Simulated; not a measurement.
The cell is CCHF as a chair-type functionalised monolayer; cell and atoms were relaxed with r2SCAN. The sheet's in-plane cell has a = 2.556 Å, b = 2.556 Å (γ = 120.0°), and its outermost atoms lie 2.94 Å apart along the normal. C is surrounded by 1 H at 1.10 Å and 3 C at 1.55 Å; C is surrounded by 1 F at 1.36 Å and 3 C at 1.55 Å; H is surrounded by 1 C at 1.10 Å; F is surrounded by 1 C at 1.36 Å.

The questions ask for values computed with a PAW code on this geometry. No spin polarisation. The prototype was imposed, so other structures may be more stable.

(1) What gap does LDA give, and where are the band edges?

(2) What does HSE06 give for the gap (9×9×1 mesh)?

(3) Estimate the gap with Hartree-Fock on 9×9×1.

(4) Roughly how does the cost of the PBE0 run (9×9×1) compare with r2SCAN's (12×12×1)?

(5) What do these levels agree on?

## Answers

(1) With LDA the gap is 2.61 eV and direct, at Γ.

(2) The HSE06 gap is direct at Γ: 3.65 eV. The gap differs by +1.04 eV from LDA's.

(3) The Hartree-Fock gap is direct at Γ: 7.78 eV. The gap differs by +5.17 eV from LDA's.

(4) About 13 times as much (7 core-minutes against 30 core-seconds, on 4 threads of Arm Neoverse N1, with other jobs on the host).

(5) r2SCAN covers 56 % of the step from PBE to HSE06, while HSE06 needs about 15 times r2SCAN's rough cost (on a coarser mesh). All these functionals give a gap of the same kind, direct.

The meshes of the hybrids are coarse, so their gaps aren't converged to the digits shown.

For some runs the program warns that the potential is rough where the density is thin, which bears on empty states near the vacuum.
